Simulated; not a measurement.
**ZrS: settings compared**

Launch command:

```bash
dft run input.yaml --threads 1 --pin off --max-ram 2560MiB --backend cpu --events-out ev --progress --plain --runs-dir out
```

input.yaml:

```yaml
crystal:
  lattice:
    - [1.93462, 3.350854, 0.0]
    - [-1.93462, 3.350854, 0.0]
    - [0.0, 0.0, 6.344012]
  atoms:
    - { symbol: Zr, position: [0.33333, 0.33334, 0.0] }
    - { symbol: Zr, position: [0.66666, 0.66667, 0.5] }
    - { symbol: S, position: [0.33333, 0.33334, 0.375] }
    - { symbol: S, position: [0.66666, 0.66667, 0.875] }
  symmetry: { tolerance: 0.0003 }
kpoints:
  mp_grid: { grid: [5, 5, 3], shift: [0, 0, 0] }
magnetization:
  spin_polarized: false
scf:
  occupations: { method: fermi_dirac }
hamiltonian:
  pseudopotentials: { kind: paw }
  xc: pbe
basis:
  ecutwfc: 420
output:
  forces: true
  stress: true
  eigenvalues: true
  write_density: true
  write_potential: true
  elf: true
  volumetric_format: npy
```

Origin of the cell: a known structure type with other elements, at an estimated volume, so it need not be a known compound.

The smearing width isn't typed, so it takes its default of 0.1 eV.

Output of this run (shortened):

```
Warning: the atoms were moved onto the symmetric positions of the space group found under crystal.symmetry.tolerance 3.0e-4 (fractional; no operation is sought that the atoms, as they stand i […]
Pseudopotentials: kind: paw
Pseudopotential: Zr, paw, valence charge 12, recommended cutoff 420 eV (normal), Zr.paw
Pseudopotential: S, paw, valence charge 6, recommended cutoff 420 eV (normal), S.paw
Functional definition: PBE
  exchange = pbe_x(kappa = kappa, mu = beta*pi^2/3)
  correlation = pbe_c(beta = beta)
Crystal: 4 atoms, lattice volume = 82.252 Å³
Basis set: ecut = 420 eV, 1641 PW (Γ), exchange–correlation on 54×54×90 points (8 copies of the dense FFT grid, shifted against one another)
Bands: 22, of which v1, the nominal top of the filled ones, is band 18 counted from 1 (17 counted from 0)
Symmetry: 12 space group operations
Space group: P63mc (ITA 186), of the structure as read, at distance tolerance 1.3e-3 Å
[… 5 lines left out …]
Initial density: superposition of atomic densities (neutral atoms: chi_scale 0, normalization atom), corrected by the library's trained network
Functional: x = pbe(κ = 0.804, μ = 0.219515), c = pbe(β = 0.066725)
SCF iter   1: F=—  HF=-10175.041196 eV  Δρ=3.69e-3  dr2=1.06e-2
SCF iter   2: F=—  HF=-10175.038494 eV  Δρ=2.21e-3  dr2=4.45e-3
SCF iter   3: F=—  HF=-10175.038935 eV  Δρ=4.84e-4  dr2=3.08e-4
SCF iter   4: F=—  HF=-10175.038935 eV  Δρ=1.66e-4  dr2=3.00e-5
SCF iter   5: F=—  HF=-10175.038889 eV  Δρ=3.84e-5  dr2=8.58e-7
SCF iter   6: F=-10175.038890 eV  HF=-10175.038890 eV  Δρ=6.32e-6  dr2=3.21e-8
SCF 1 converged in 6 iterations: F = -10175.038890 eV  dr2 = 3.21e-8
SCF converged after 6 iterations
Free energy (F): -10175.038890 eV
Harris-Foulkes:  -10175.038890 eV  (|F-HF|=1.83e-8)
Internal energy: -10174.933274 eV  (E = F + TS)
E sigma→0 (E₀):  -10174.986082 eV
Entropy (-TS):   -0.105616 eV (-26.404 meV/atom)
Fermi energy:    12.017822 eV
--- Per-component energies (eV) ---
  E_band       = -220.241453
  E_kinetic    = 901.069800
  E_local      = -1778.663205  (includes V_loc(G=0)·N_el)
  E_nonlocal   = 217.472431
  E_hartree    = 588.791811
  E_xc         = -524.267545
  E_vxc        = -565.874174  (∫ρ·V_xc dr)
  E_paw        = -7109.959893  (= ΣΔE_a)
  E_vpaw       = -171.832053  (= ΣTr[D̂ρ^β])
  E_aug_tail   = 0.000052  (compensation charges beyond the density's cutoff)
  E_ewald      = -2469.376725
  E_smearing   = -0.105616  (= −TS)
  Σ components = -10175.038890   (vs F -10175.038890, Δ=0.00e0)
--- Forces (eV/Å), atoms counted from 1 ---
  atom   1  Zr     0.000000     0.000000     0.669020
  atom   2  Zr     0.000000     0.000000     0.669020
  atom   3  S      0.000000     0.000000    -0.669106
  atom   4  S      0.000000     0.000000    -0.669106
  max |Σ_I F_I| component: 1.73e-4 eV/Å
--- Stress (GPa, compression-positive) ---
       17.710235      -0.000000      -0.000000
       -0.000000      17.710235       0.000000
       -0.000000      -0.000000      17.490185
  P = ⅓ Tr σ = 17.6369 GPa (176.369 kbar)
```

The same input was run again with these changes:

1. `hamiltonian.xc` pbe → revpbe
2. `scf.initial_density.chi_scale` default → 0.3
3. `hamiltonian.dispersion` default → d4
4. `magnetization.spin_polarized` false → many; `scf.max_iter` default → 50; typed moments: none

```json
{"run": "base", "end": "converged", "SCF iterations": "6", "P (GPa)": "17.64", "max force component (eV/Å)": "0.669", "moment (μB)": "–", "ΔE(σ→0) (meV/atom)": "0"}
{"run": "1", "end": "converged", "SCF iterations": "6", "P (GPa)": "19.22", "max force component (eV/Å)": "0.672", "moment (μB)": "–", "ΔE(σ→0) (meV/atom)": "–"}
{"run": "2", "end": "converged", "SCF iterations": "9", "P (GPa)": "17.64", "max force component (eV/Å)": "0.669", "moment (μB)": "–", "ΔE(σ→0) (meV/atom)": "0.00"}
{"run": "3", "end": "converged", "SCF iterations": "6", "P (GPa)": "15.11", "max force component (eV/Å)": "0.672", "moment (μB)": "–", "ΔE(σ→0) (meV/atom)": "–"}
{"run": "4", "end": "input refused", "SCF iterations": "0", "P (GPa)": "–", "max force component (eV/Å)": "–", "moment (μB)": "–", "ΔE(σ→0) (meV/atom)": "–"}
```

Energies are compared only where functional, datasets, charge and starting cell are the same.

Caveats of the base run: no moments, though an odd count or open d shells may carry them; the k mesh is coarse if the cell is a metal.

Run 1: forces of this functional can be a tenth off on datasets made under PBE.

The base run ran for 5.8 s of wall time on 1 CPU thread(s) of a shared host, from the program's own first density.
